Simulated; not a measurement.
¹⁷O NMR of the central transition in Si₃Bi₄O₁₂

Cell: a structure deposited in the COD, its atoms then relaxed with PBE in this cell.

Space group I-43d (No. 220); a = 10.3000 Å.

```csv
site,Wyckoff,site symmetry,x,y,z
Si,12a,-4..,0.3750,0.0000,0.2500
Bi,16c,.3.,0.0814,0.0814,0.0814
O,48e,1,0.0608,0.1307,0.2887
```

One atom of each set is listed; the run and its k-mesh use a cell of 38 atoms with edges of 8.92, 8.92, 8.92 Å.

Computed with an electronic-structure code: DFT, r2SCAN, plane waves and PAW, scalar-relativistic, 500 eV cutoff, Γ-centred 4×4×4 k-points, Fermi–Dirac smearing 0.02 eV.

¹⁷O has I = 5/2 and Q = -25.58 mb (Pyykkö 2018); at 21.1 T its Larmor frequency is ν₀ = 121.8 MHz. Only the quadrupole interaction is simulated: positions count from each site's isotropic chemical shift, and J coupling is left out, as are shift anisotropy and dipolar coupling, which fast spinning averages.

Question: Simulate the second-order pattern (fast magic-angle spinning, Gaussian broadening 0.08 kHz) of site O (1 Si at 1.64 Å, 1 Bi at 2.21 Å, angle 137°; also 1 Bi at 2.57 Å).

Answer: The calculation gives C_Q = -4.01 MHz and η = 0.87, so ν_Q = 0.602 MHz and the centre of gravity lies at -8.13 ppm (-0.990 kHz).

```json
{"offset (kHz)": "-2.337", "height": "0"}
{"offset (kHz)": "-2.230", "height": "4"}
{"offset (kHz)": "-2.123", "height": "12"}
{"offset (kHz)": "-2.017", "height": "19"}
{"offset (kHz)": "-1.910", "height": "21"}
{"offset (kHz)": "-1.803", "height": "22"}
{"offset (kHz)": "-1.696", "height": "23"}
{"offset (kHz)": "-1.590", "height": "25"}
{"offset (kHz)": "-1.483", "height": "28"}
{"offset (kHz)": "-1.376", "height": "32"}
{"offset (kHz)": "-1.269", "height": "49"}
{"offset (kHz)": "-1.163", "height": "99"}
{"offset (kHz)": "-1.056", "height": "100"}
{"offset (kHz)": "-0.949", "height": "90"}
{"offset (kHz)": "-0.842", "height": "64"}
{"offset (kHz)": "-0.736", "height": "53"}
{"offset (kHz)": "-0.629", "height": "46"}
{"offset (kHz)": "-0.522", "height": "41"}
{"offset (kHz)": "-0.416", "height": "37"}
{"offset (kHz)": "-0.309", "height": "34"}
{"offset (kHz)": "-0.202", "height": "32"}
{"offset (kHz)": "-0.095", "height": "30"}
{"offset (kHz)": "0.011", "height": "11"}
{"offset (kHz)": "0.118", "height": "0"}
```

The largest force is 0.4 eV/Å, so the atoms aren't at the calculated equilibrium and relaxing them would move these values. Without spin–orbit coupling the gradients at and beside Bi can be off by some per cent, at some sites by more.

The run took 7.5 min of wall time (7.5 min of CPU time) and 2.5 GiB at its peak, on 1 thread of Arm Neoverse N1 (aarch64; 36 cores open to the job, memory cap 3.0 GiB, no GPU), a shared host with a load of 0.9 a core.
